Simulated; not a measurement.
# MoS2 under strain: S-33 NMR of the central transition

Cell: a structure deposited in the COD, relaxed with PBE at fixed cell and then changed (z stretched by 2 %, ions relaxed).

```
Mo S
1.0
     1.58150    0.91308    6.24580
    -1.58150    0.91308    6.24580
     0.00000   -1.82616    6.24580
Mo S
1 2
Direct
  0.00000 0.00000 0.00000
  0.24984 0.24984 0.24984
  0.41686 0.41686 0.41686
```

Sites (sets of like atoms) are named by element and the number of their first atom in this list.

All values are calculated (DFT, PBE, plane waves and PAW, scalar-relativistic, collinear spin, 420 eV cutoff, Γ-centred 16×16×16 k-points, Fermi–Dirac smearing 0.02 eV), not measured. Start moments as typed (μB): 2 on each Mo, none on the rest.

S-33 has I = 3/2 and Q = -69.40 mb (Pyykkö 2018); at 16.4 T its Larmor frequency is ν₀ = 53.7 MHz. Only the quadrupole interaction is simulated: positions count from each site's isotropic chemical shift, and shift anisotropy, dipolar and J coupling are left out.

**Question.** Give C_Q, η, the quadrupolar product P_Q = |C_Q|(1 + η²/3)^½, the second-order isotropic shift and the breadth of the pattern (static powder) for each S site.

**Answer.** 

| site | first shell | C_Q (MHz) | η | P_Q (MHz) | δ_QIS (ppm) | breadth (kHz) |
| --- | --- | --- | --- | --- | --- | --- |
| S2 | 3 Mo at 2.40 Å | 9.00 | 0.00 | 9.00 | -704 | 197 |
| S3 | 3 Mo at 2.41 Å | 8.78 | 0.00 | 8.78 | -670 | 187 |

δ_QIS = −(ν_Q²/30ν₀²)[I(I+1) − 3/4](1 + η²/3) × 10⁶ ppm with ν_Q = 3|C_Q|/[2I(2I−1)]; it falls as 1/B₀² in ppm, and the breadth as 1/B₀ in kHz.

An axis of threefold or higher order runs through S2 and S3, so V_zz lies along it and η is zero.

Without spin–orbit coupling (the program notes it for Mo) the gradients can shift by some per cent, and by up to a factor of two, as the program warns. The start moments die out, and the run ends without spin.

Time and hardware: the run behind this (3 atoms in its input) took 3.4 min on one thread of Intel Xeon Platinum 8488C (Sapphire Rapids), with a peak memory of 1.2 GiB. Launch command: `dft run input.yaml --threads 1 --pin off --max-ram 3072MiB --backend cpu --events-out ev --progress --plain --runs-dir out`. The host was shared, and the program was a development build.
